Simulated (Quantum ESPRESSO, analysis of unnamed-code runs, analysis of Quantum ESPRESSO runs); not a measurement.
# Interstitial Mn in Si: charge-transition level against experiment (Quantum ESPRESSO), part 2 of 4

Subject: interstitial Mn in Si. Wanted: its charge-transition level, in one set-up (PBE, JTH 2.0 PBE, 32-site cell, PBE lattice, k: the single point 1/4 1/4 1/4 then 2x2x2 shifted, dielectric constants 11.7 and 11.7 (handbook)). The model is a cell of 32 host atoms with 1 Mn put in. The level is the Fermi energy at which two charge states have equal formation energy, after a correction for the images of the charge. Other potentials or another program check that the number doesn't hang on one set of files.

Quantum ESPRESSO 7.5; PBE, JTH 2.0 PBE, 32-site cell, PBE lattice, k: the single point 1/4 1/4 1/4 then 2x2x2 shifted, dielectric constants 11.7 and 11.7 (handbook).

So far: The structure; Relaxation, charge +1.

## (3) Single point, charge +1

The relaxed structure is kept, and the final numbers are taken at the final level and k-points.

This step: Quantum ESPRESSO plane-wave DFT, PBE, JTH 2.0 PBE potentials; single point of a defect supercell.

The input, pw.in:

```
&CONTROL
  calculation = 'scf'
  prefix = 'pwscf'
  outdir = './tmp'
  pseudo_dir = './pseudo'
  tprnfor = .true.
  disk_io = 'low'
/
&SYSTEM
  ibrav = 0
  nat = 33
  ntyp = 2
  ecutwfc = 36
  ecutrho = 216
  nbnd = 77
  occupations = 'smearing'
  smearing = 'fd'
  degauss = 0.00073499
  nspin = 2
  starting_magnetization(1) = 0.125
  starting_magnetization(2) = 0.0333
  tot_magnetization = 4
  tot_charge = 1
  nosym = .true.
/
&ELECTRONS
  conv_thr = 3d-08
  electron_maxstep = 100
  mixing_beta = 0.3
/
ATOMIC_SPECIES
Si    28.0850 Si.GGA_PBE-JTH.UPF
Mn    54.9380 Mn.GGA_PBE-JTH.UPF
CELL_PARAMETERS angstrom
  -5.4694086371    5.4694086371    5.4694086371
   5.4694086371   -5.4694086371    5.4694086371
   5.4694086371    5.4694086371   -5.4694086371
ATOMIC_POSITIONS crystal
Si    -0.0004257970   -0.0004980318    0.4991156429
Si    -0.0107070443    0.2495942598    0.2492419895
[... 2 atom lines left out ...]
Si     0.2518585576   -0.0060769936    0.2500416468
Si     0.2519649449    0.2500305173   -0.0063894426
Si     0.2505870063    0.5006943345    0.7494634090
[... 3 atom lines left out ...]
Si     0.5082330002    0.5064468364    0.5062269825
[... 5 atom lines left out ...]
Si     0.0000019721    0.0014157702    0.2500841529
Si    -0.0000833417    0.2499094984    0.0008211479
[... 2 atom lines left out ...]
Si     0.2489110400   -0.0023126912   -0.0023421997
[... 1 atom line left out ...]
Si     0.2483751645    0.4983670878    0.4980549011
[... 2 atom lines left out ...]
Si     0.5015256757    0.2501774102    0.5022101628
Si     0.5013357807    0.5025167200    0.2499893019
[... 5 atom lines left out ...]
Mn     0.2488909267    0.2503099397    0.2499450532
K_POINTS automatic
2 2 2 1 1 1
```

The input, pp_potential.in:

```
&INPUTPP
  prefix = 'pwscf'
  outdir = './tmp'
  filplot = 'potential.dat'
  plot_num = 11
/
&PLOT
  nfile = 1
  filepp(1) = 'potential.dat'
  iflag = 3
  output_format = 6
  fileout = 'potential.cube'
/
```

Run with:

```sh
OMP_NUM_THREADS=1 mpirun -n 4 pw.x -nk 2 -in pw.in > pw.out
OMP_NUM_THREADS=1 mpirun -n 4 pp.x -in pp_potential.in > pp_potential.out
```

The log of the run:

```text
[banner, memory and clock lines left out]
          URL

     file Si.GGA_PBE-JTH.UPF: wavefunction(s)  0S 0P renormalized
     file Mn.GGA_PBE-JTH.UPF: wavefunction(s)  3S 4S 0P 3D 0D renormalized

     bravais-lattice index     =            0
     lattice parameter (alat)  =      17.9019  a.u.
     unit-cell volume          =    4416.4947 (a.u.)^3
     number of atoms/cell      =           33
     number of atomic types    =            2
     number of electrons       =       142.00 (up:  73.00, down:  69.00)
     number of Kohn-Sham states=           77
     kinetic-energy cutoff     =      36.0000  Ry
     charge density cutoff     =     216.0000  Ry
     scf convergence threshold =      3.0E-08
     mixing beta               =       0.3000
     number of iterations used =            8  plain     mixing
     Exchange-correlation= SLA PW PBX PBC
                           (   1   4   3   4   0   0   0)

     celldm(1)=  17.901930  celldm(2)=   0.000000  celldm(3)=   0.000000
     celldm(4)=   0.000000  celldm(5)=   0.000000  celldm(6)=   0.000000

     crystal axes: (cart. coord. in units of alat)
               a(1) = (  -0.577350   0.577350   0.577350 )
               a(2) = (   0.577350  -0.577350   0.577350 )
               a(3) = (   0.577350   0.577350  -0.577350 )

     reciprocal axes: (cart. coord. in units 2 pi/alat)
               b(1) = ( -0.000000  0.866025  0.866025 )
               b(2) = (  0.866025 -0.000000  0.866025 )
               b(3) = (  0.866025  0.866025  0.000000 )

     PseudoPot. # 1 for Si read from file:
     Si.GGA_PBE-JTH.UPF
     Pseudo is Projector augmented-wave + core cor, Zval =  4.0
     Generated using ATOMPAW code
     Shape of augmentation charge: BESSEL
     Using radial grid of  988 points,  4 beta functions with:
                l(1) =   0
                l(2) =   0
                l(3) =   1
                l(4) =   1
     Q(r) pseudized with 0 coefficients

     PseudoPot. # 2 for Mn read from file:
     Mn.GGA_PBE-JTH.UPF
     Pseudo is Projector augmented-wave + core cor, Zval = 15.0
     Generated using ATOMPAW code
     Shape of augmentation charge: SINC**2
     Using radial grid of 1035 points,  6 beta functions with:
                l(1) =   0
                l(2) =   0
                l(3) =   1
                l(4) =   1
                l(5) =   2
                l(6) =   2
     Q(r) pseudized with 0 coefficients

     atomic species   valence    mass     pseudopotential
     Si                4.00    28.08500     Si( 1.00)
     Mn               15.00    54.93800     Mn( 1.00)

     Starting magnetic structure
     atomic species   magnetization
     Si              0.125
     Mn              0.033

     No symmetry found

   Cartesian axes

     site n.     atom                  positions (alat units)
         1        Si     tau(   1) = (   0.2881228   0.2882063  -0.2886979  )
         2        Si     tau(   2) = (   0.2941850  -0.0063851  -0.0059783  )
         3        Si     tau(   3) = (   0.2877667  -0.2887708   0.2884642  )
         4        Si     tau(   4) = (   0.8652838  -0.0003971  -0.0002076  )
         5        Si     tau(   5) = (  -0.0045575   0.2932808  -0.0024596  )
         6        Si     tau(   6) = (  -0.0048058  -0.0025721   0.2935162  )
         7        Si     tau(   7) = (   0.5771024   0.2883034   0.0010496  )
         8        Si     tau(   8) = (   0.5773100   0.0006433   0.2881733  )
         9        Si     tau(   9) = (  -0.2894455   0.2880194   0.2879498  )
        10        Si     tau(  10) = (   0.2886567   0.5779586  -0.0002992  )
[...]
28        Si     tau(  28) = (   0.1439658  -0.1441856   0.7221782  )
        29        Si     tau(  29) = (  -0.1443649   0.7217587   0.1445270  )
        30        Si     tau(  30) = (  -0.1396509   0.4283744   0.4284576  )
        31        Si     tau(  31) = (  -0.1447303   0.1446097   0.7218026  )
        32        Si     tau(  32) = (   0.4365195   0.4359553   0.4357499  )
        33        Mn     tau(  33) = (   0.1451251   0.1434866   0.1439079  )

     number of k points=     4  Fermi-Dirac smearing, width (Ry)=  0.0007
                       cart. coord. in units 2pi/alat
        k(    1) = (   0.4330127   0.4330127   0.4330127), wk =   0.2500000
        k(    2) = (   0.0000000   0.0000000   0.4330127), wk =   0.2500000
        k(    3) = (   0.0000000   0.4330127   0.0000000), wk =   0.2500000
        k(    4) = (  -0.4330127   0.0000000   0.0000000), wk =   0.2500000

     Dense  grid:   236601 G-vectors     FFT dimensions: (  90,  90,  90)

     Smooth grid:   128951 G-vectors     FFT dimensions: (  72,  72,  72)

     Check: negative core charge=   -0.000010
     Generating pointlists ...
     new r_m :   0.1022 (alat units)  1.8291 (a.u.) for type    1
     new r_m :   0.1061 (alat units)  1.8998 (a.u.) for type    2

     Initial potential from superposition of free atoms

     starting charge     142.9812, renormalised to     142.0000

     negative rho (up, down):  1.054E-01 8.177E-02
     Starting wfcs are  274 randomized atomic wfcs
     Checking if some PAW data can be deallocated...

     Self-consistent Calculation

     iteration #  1     ecut=    36.00 Ry     beta= 0.30
[...]
Davidson diagonalization with overlap
     ethr =  4.22E-11,  avg # of iterations =  5.2

     negative rho (up, down):  9.443E-02 9.426E-02

     total energy              =   -1782.15994888 Ry
     estimated scf accuracy    <       0.00000005 Ry

     total magnetization       =     4.00 Bohr mag/cell
     absolute magnetization    =     4.48 Bohr mag/cell

     iteration # 18     ecut=    36.00 Ry     beta= 0.30
     Davidson diagonalization with overlap
     ethr =  3.19E-11,  avg # of iterations =  5.4

     negative rho (up, down):  9.444E-02 9.427E-02

     total energy              =   -1782.15994895 Ry
     estimated scf accuracy    <       0.00000004 Ry

     total magnetization       =     4.00 Bohr mag/cell
     absolute magnetization    =     4.48 Bohr mag/cell

     iteration # 19     ecut=    36.00 Ry     beta= 0.30
     Davidson diagonalization with overlap
     ethr =  2.63E-11,  avg # of iterations =  6.4

     negative rho (up, down):  9.444E-02 9.426E-02

     Magnetic moment per site  (integrated on atomic sphere of radius R)
     atom   1 (R=0.102)  charge=  1.7886  magn=  0.0065
     atom   2 (R=0.102)  charge=  1.8083  magn=  0.0276
     atom   3 (R=0.102)  charge=  1.7886  magn=  0.0064
     atom   4 (R=0.102)  charge=  1.7893  magn=  0.0072
     atom   5 (R=0.102)  charge=  1.8044  magn=  0.0253
     atom   6 (R=0.102)  charge=  1.8043  magn=  0.0255
     atom   7 (R=0.102)  charge=  1.7876  magn=  0.0060
     atom   8 (R=0.102)  charge=  1.7880  magn=  0.0062
     atom   9 (R=0.102)  charge=  1.7912  magn=  0.0072
     atom  10 (R=0.102)  charge=  1.7893  magn=  0.0071
[...]
atom  29 (R=0.102)  charge=  1.7867  magn=  0.0056
     atom  30 (R=0.102)  charge=  1.7925  magn=  0.0124
     atom  31 (R=0.102)  charge=  1.7866  magn=  0.0056
     atom  32 (R=0.102)  charge=  1.7921  magn=  0.0098
     atom  33 (R=0.106)  charge= 13.2003  magn=  3.0766

     End of self-consistent calculation

 ------ SPIN UP ------------

          k = 0.4330 0.4330 0.4330 ( 16100 PWs)   bands (ev):

   -74.1173 -42.9741 -42.8808 -42.8501  -4.9355  -4.6299  -4.6170  -4.6162
    -2.9818  -2.9526  -2.9478  -2.9460  -2.8066  -2.8042  -2.7556  -2.7492
    -2.7467  -2.6633  -2.6625  -2.6549  -0.1611  -0.1434  -0.1384  -0.1321
    -0.0607  -0.0587   0.0245   0.0369   0.0388   0.1383   0.1393   0.1434
     2.3036   2.3098   2.3165   2.3263   2.5386   2.5408   2.6317   2.7385
     2.7550   2.7580   2.9194   2.9217   2.9252   2.9631   2.9660   2.9669
     3.7632   3.7814   3.7957   3.8099   3.8129   4.2151   4.2171   4.2196
     4.2802   4.2810   4.2894   4.3538   4.5560   4.5885   4.6141   4.9484
     4.9509   5.6975   5.6979   5.6996   5.8718   5.8729   5.8841   6.1404
     6.1445   7.4815   7.8739   7.8855   7.8871

          k = 0.0000 0.0000 0.4330 ( 16132 PWs)   bands (ev):

   -74.1173 -42.9742 -42.8809 -42.8502  -5.2445  -4.3362  -4.1678  -4.1544
[...]
6.0824   7.1348   7.9550   8.2073   8.4507

          k = 0.0000 0.4330 0.0000 ( 16132 PWs)   bands (ev):

[...]
6.0804   7.1342   7.9551   8.2072   8.5125

          k =-0.4330 0.0000 0.0000 ( 16132 PWs)   bands (ev):

[...]
6.0774   7.1338   7.9561   8.2063   8.4540

 ------ SPIN DOWN ----------

          k = 0.4330 0.4330 0.4330 ( 16100 PWs)   bands (ev):

[...]
7.4759   7.7155   7.9326   7.9384   7.9402

          k = 0.0000 0.0000 0.4330 ( 16132 PWs)   bands (ev):

[...]
7.6868   7.7379   8.0771   8.4070   8.5369

          k = 0.0000 0.4330 0.0000 ( 16132 PWs)   bands (ev):

[...]
7.6902   7.7332   8.0779   8.4075   8.5366

          k =-0.4330 0.0000 0.0000 ( 16132 PWs)   bands (ev):

[...]
2.0463   2.0551   2.0649   2.1093   2.2598   2.2666   2.3029   2.9507
     3.0321   3.0339   3.1160   3.4184   3.5648   3.6321   3.6346   3.7632
     3.8565   3.8583   3.8673   3.8885   3.8924   3.8953   3.9578   4.0002
     4.0013   4.6774   4.7915   4.8776   4.8847   4.9663   5.1191   5.1313
     5.1322   5.2200   5.5362   5.5445   6.4986   6.9080   6.9831   7.3170
     7.6917   7.7311   8.0791   8.4073   8.5351

     the spin up/dw Fermi energies are     6.6950    6.8272 ev

!    total energy              =   -1782.15994917 Ry
     total all-electron energy =     -1782.159949 Ry
     estimated scf accuracy    <       0.00000003 Ry
     smearing contrib. (-TS)   =      -0.00023594 Ry
     internal energy E=F+TS    =   -1782.15971322 Ry

     The total energy is F=E-TS. E is the sum of the following terms:
     one-electron contribution =    -157.09798500 Ry
     hartree contribution      =     132.00504057 Ry
     xc contribution           =    -168.85008342 Ry
     ewald contribution        =    -331.61560993 Ry
     one-center paw contrib.   =   -1256.60107543 Ry

     total magnetization       =     4.00 Bohr mag/cell
     absolute magnetization    =     4.48 Bohr mag/cell

     convergence has been achieved in  19 iterations

     negative rho (up, down):  9.444E-02 9.426E-02

     Forces acting on atoms (cartesian axes, Ry/au):

     atom    1 type  1   force =     0.00036873    0.00026188   -0.00068786
     atom    2 type  1   force =     0.00189531   -0.00144749   -0.00191756
     atom    3 type  1   force =     0.00083470   -0.00075898    0.00018977
     atom    4 type  1   force =    -0.00109373   -0.00119092   -0.00115383
     atom    5 type  1   force =    -0.00225387    0.00178029   -0.00487229
     atom    6 type  1   force =    -0.00279484   -0.00525637    0.00165551
     atom    7 type  1   force =     0.00081281    0.00015469   -0.00046588
     atom    8 type  1   force =     0.00055369   -0.00060193    0.00055208
     atom    9 type  1   force =    -0.00073648    0.00071821    0.00088276
     atom   10 type  1   force =     0.00137503    0.00134054   -0.00102572
[...]
atom   29 type  1   force =    -0.00048072    0.00052913   -0.00023507
     atom   30 type  1   force =     0.00079968   -0.00099608   -0.00101956
     atom   31 type  1   force =    -0.00008864   -0.00020796    0.00043473
     atom   32 type  1   force =     0.00000735    0.00081879    0.00091251
     atom   33 type  2   force =     0.00033375   -0.00043824   -0.00074598

     Total force =     0.015762     Total SCF correction =     0.000046
```

This step gave:

| Quantity | Value |
| --- | --- |
| total moment | 4.000 μB |
| integral of the absolute spin density | 4.475 μB |

(Part 2 of 4 ends here.)

[Logs are printed without paths, hosts, clocks, repeated set-up lines and the standing remarks that a program may print on its own settings, such as how far it seeks lower states.]

[Hosts, paths, dates, database ids (printed as entryN), source tags and the programs' standing remarks are cut or masked in the printed files.]

[For some hosts the program warned that the k-mesh of the response run may be too coarse for force constants and the static dielectric constant; such warnings are not shown here.]
